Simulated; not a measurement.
Input deck for the program, then the block of the output on the nuclei.

The cell is a structure deposited in the COD, relaxed with PBE at fixed cell and then changed (volume scaled by 0.96, ions relaxed).

```yaml
crystal:
  lattice:
    - [6.4053446479, -1.919156912, 0.0]
    - [6.4053446479, 1.919156912, 0.0]
    - [-1.9854289629, 0.0, 6.3304605845]
  atoms:
    - { symbol: Ta, position: [0.6027918949, 0.6027918949, 0.2075958198] }
    - { symbol: Ta, position: [0.3972081051, 0.3972081051, 0.7924041802] }
    - { symbol: Ta, position: [0.3102877843, 0.3102877843, 0.1947707028] }
    - { symbol: Ta, position: [0.6897122157, 0.6897122157, 0.8052292972] }
    - { symbol: "N", position: [0.7594953926, 0.7594953926, 0.1482090371] }
    - { symbol: "N", position: [0.2405046074, 0.2405046074, 0.8517909629] }
    - { symbol: "N", position: [0.4454580991, 0.4454580991, 0.1367458221] }
    - { symbol: "N", position: [0.5545419009, 0.5545419009, 0.8632541779] }
    - { symbol: O, position: [0.1338241164, 0.1338241164, 0.2110407825] }
    - { symbol: O, position: [0.8661758836, 0.8661758836, 0.7889592175] }
    - { symbol: O, position: [0.3597485298, 0.3597485298, 0.4932665773] }
    - { symbol: O, position: [0.6402514702, 0.6402514702, 0.5067334227] }
kpoints:
  mp_grid: { grid: [8, 8, 5] }
scf:
  occupations: { method: fermi_dirac, width: 0.02 }
hamiltonian:
  xc: pbe
  pseudopotentials: { kind: paw }
output:
  forces: true
  stress: true
  populations: true
  efg:
    quadrupole_moments_barn: { Ta: 3.17, "N": 0.02044, O: -0.02558 }
    contact_densities: true
  write_density: true
  write_potential: true
  elf: true
  volumetric_format: npy
relax:
  f_tol: 0.02
  max_steps: 60
```

```sh
dft run input.yaml --threads 4 --pin off --max-ram 8192MiB --backend cpu --events-out ev --progress --plain --runs-dir out
```

The run relaxes the ions first, and the block belongs to the relaxed positions.

Of the output, the block on the nuclei alone is shown; the set-up, the SCF iterations, energies, forces and stress are cut. One atom of each set with nearly equal values is shown.

```
--- PAW observables at the nuclei: V_zz in 10²¹ V/m², potentials from the cell's mean, atoms counted from 1 ---
  atom   1  Ta V_zz =    -4.151645   η = 0.7502   by run symmetry: allowed   C_q = -318.2247 MHz
            electrostatic potential = -14489.197657 V   contact ρ = 8154549.188216 e/Å³
  atom   3  Ta V_zz =   +13.489395   η = 0.1874   by run symmetry: allowed   C_q = +1033.9656 MHz
            electrostatic potential = -14489.557647 V   contact ρ = 8154558.372968 e/Å³
  atom   5  N  V_zz =    +0.493948   η = 0.9137   by run symmetry: allowed   C_q = +0.2441 MHz
            electrostatic potential = -520.285677 V   contact ρ = 1414.449770 e/Å³
  atom   7  N  V_zz =    +2.037105   η = 0.9350   by run symmetry: allowed   C_q = +1.0068 MHz
            electrostatic potential = -520.521813 V   contact ρ = 1415.271445 e/Å³
  atom   9  O  V_zz =    -2.487987   η = 0.8261   by run symmetry: allowed   C_q = +1.5389 MHz
            electrostatic potential = -627.498221 V   contact ρ = 2156.484532 e/Å³
  atom  11  O  V_zz =    -0.764475   η = 0.9167   by run symmetry: allowed   C_q = +0.4728 MHz
            electrostatic potential = -627.806400 V   contact ρ = 2157.242921 e/Å³
```

The relaxation (7 steps) took 47 s of wall time (2.9 min of CPU time) and 1.1 GiB at its peak, on 4 threads of Intel Xeon 6975P-C (Granite Rapids) (x86_64; 16 cores open to the job, memory cap 8.0 GiB, no GPU), a shared host with a load of 0.5 a core.

Without spin–orbit coupling the gradients at and beside Ta can be off by some per cent, at some sites by more. With these PAW files V_zz is typically within 2 to 3 % of all-electron values, but misses above 10 % occur on Ta. At this changed cell the PBE pressure is 14 GPa.
